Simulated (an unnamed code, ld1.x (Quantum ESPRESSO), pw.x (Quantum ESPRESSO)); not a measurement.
Yb (Z = 70): does the ultrasoft potential hold in the solid?

```
Element                 : ytterbium
Generator               : ld1.x (Quantum ESPRESSO) 7.5
Type                    : ultrasoft
Functional              : PBEsol
Relativity              : scalar-relativistic
Frozen core             : [Kr] 4d10
Valence charge          : 24
Reference configuration : 4f14 5s2 5p6 5d0 6s2 6p0
Partial waves           : 5s (bound): rcut 1.60, rcutus 1.95 bohr; 6s (bound): rcut 1.60, rcutus 1.95 bohr; 5p (bound): rcut 1.95, rcutus 2.50 bohr; 6p (bound, empty): rcut 1.95, rcutus 2.50 bohr; 5d (bound, empty): rcut 3.15, rcutus 3.75 bohr; 5d channel at 2.8 Ry: rcut 3.15, rcutus 3.75 bohr; 4f (bound): rcut 1.30, rcutus 1.45 bohr; 4f channel at 3.4 Ry: rcut 1.30, rcutus 1.45 bohr
Local potential         : all-electron potential smoothed inside 2.76 bohr (lloc = -1)
Core correction         : Bessel-smoothed model core, default radius (core density twice the valence density)
Augmentation charge     : PSQ, radius 1.20 bohr
```

Crystal test: diamond Yb in pw.x 7.5, no spin, 8³ k-points, Fermi–Dirac smearing 0.01 Ry, cutoffs 170/900 Ry. The lattice is a test structure that the element need not adopt, and mesh and smearing are coarse.

pw.x input:

```
&control
  calculation='scf', prefix='x', pseudo_dir='./', outdir='./tmp', tstress=.true., disk_io='low'
/
&system
  ibrav=0, nat=2, ntyp=1, ecutwfc=170, ecutrho=900, nbnd=35,
  occupations='smearing', smearing='fd', degauss=0.01
/
&electrons
  conv_thr=1e-09, mixing_beta=0.4, electron_maxstep=70
/
ATOMIC_SPECIES
Yb 1.0 Yb.UPF
CELL_PARAMETERS angstrom
  0.00000000 4.15889610 4.15889610
  4.15889610 0.00000000 4.15889610
  4.15889610 4.15889610 0.00000000
ATOMIC_POSITIONS crystal
Yb 0.0000 0.0000 0.0000
Yb 0.2500 0.2500 0.2500
K_POINTS automatic
8 8 8 0 0 0
```

```bash
pw.x < Yb.scf.in > Yb.scf.out
```

Problem. How does the run end?

Solution. Failed (c_bands: too many bands are not converged). The largest radius (3.75 bohr) exceeds half the bond length (3.40 bohr), so the spheres overlap, which is one possible source of error among others. Atomic configuration tests: test run stopped at test 3 of 7 (negative rho). The log shows:

```
Message from routine setup:
     using ibrav=0 with symmetry is DISCOURAGED, use correct ibrav instead
     lattice parameter (alat)  =      11.1146  a.u.
     unit-cell volume          =     970.8694 (a.u.)^3
     number of electrons       =        48.00
     number of Kohn-Sham states=           35
     kinetic-energy cutoff     =     170.0000  Ry
     charge density cutoff     =     900.0000  Ry
     scf convergence threshold =      1.0E-09
     Exchange-correlation= PBESOL
     number of k points=    29  Fermi-Dirac smearing, width (Ry)=  0.0100
     iteration #  1     ecut=   170.00 Ry     beta= 0.40
     negative rho (up, down):  4.829E+03 0.000E+00
     total energy              =72095409.22010641 Ry
     estimated scf accuracy    <***************** Ry
     iteration #  2     ecut=   170.00 Ry     beta= 0.40
     Error in routine c_bands (1):
     too many bands are not converged
```
